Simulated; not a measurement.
## Two states of Ga15NiN16

```
CELL_PARAMETERS angstrom
6.31985 0.00000 0.00000
-3.15993 5.47315 0.00000
0.00000 0.00000 10.20656
ATOMIC_POSITIONS crystal
Ni 0.16667 0.83333 0.00000
Ga 0.16667 0.83333 0.50000
Ga 0.16667 0.33333 0.00000
Ga 0.16667 0.33333 0.50000
Ga 0.66667 0.83333 0.00000
Ga 0.66667 0.83333 0.50000
Ga 0.66667 0.33333 0.00000
Ga 0.66667 0.33333 0.50000
Ga 0.33333 0.66667 0.25000
Ga 0.33333 0.66667 0.75000
Ga 0.33333 0.16667 0.25000
Ga 0.33333 0.16667 0.75000
Ga 0.83333 0.66667 0.25000
Ga 0.83333 0.66667 0.75000
Ga 0.83333 0.16667 0.25000
Ga 0.83333 0.16667 0.75000
N 0.16667 0.83333 0.19709
N 0.16667 0.83333 0.68950
N 0.16667 0.33333 0.18950
N 0.16667 0.33333 0.68950
N 0.66667 0.83333 0.18950
N 0.66667 0.83333 0.68950
N 0.66667 0.33333 0.18950
N 0.66667 0.33333 0.68950
N 0.33333 0.66667 0.43950
N 0.34004 0.65996 0.93707
N 0.33333 0.16667 0.43950
N 0.34004 0.18008 0.93707
N 0.83333 0.66667 0.43950
N 0.81992 0.65996 0.93707
N 0.83333 0.16667 0.43950
N 0.83333 0.16667 0.93950
```

Level: r2SCAN, with U_eff = 3.64 eV on Ni d (all-electron-ortho-atomic projectors); 500 eV; 4×4×2 (shifted by 0, 0, 0.5 steps) mesh; fermi-dirac occupations (width 0.1 eV); the program, fixed geometry. The cell carries a charge of -1 e on a uniform background.

State A: Ni1 up (collinear spin). State B: no moments (no spin polarisation).

Question: Compare the two self-consistent states.

Answer: State A is lower by 69.5 meV an atom at zero smearing; in free energy at this smearing B lies +67.0 meV an atom from A.

| state | free energy (meV/atom) | largest moment in a small sphere (μB) | net moment (μB/cell) | gap on mesh (eV) | pressure (GPa) | largest force (eV/Å) |
| --- | --- | --- | --- | --- | --- | --- |
| A | 0.0 | 1.63 | 2.00 | 1.70 | n/a | 0.86 |
| B | 67.0 | 0.00 | 0.00 | metal | n/a | 0.97 |

Origin: a cell with a point defect, so it need not be a known compound. Caveats: the state breaks the symmetry of the cell; an odd or shifted mesh can miss the band edges, so this level's true gap may be smaller; charged cell with a uniform background; gaps of Fe, Co and Ni magnets come out low on these datasets; the Fermi level lies in a narrow band between gaps, which spin or distortion may split; the k mesh is coarse if the cell is a metal.

Cost: of two timed runs behind this (inputs of 32 atoms), the shorter took 2.7 min of wall time and the longer 7.8 min, on 4 threads (processor not recorded). The program was a development build.
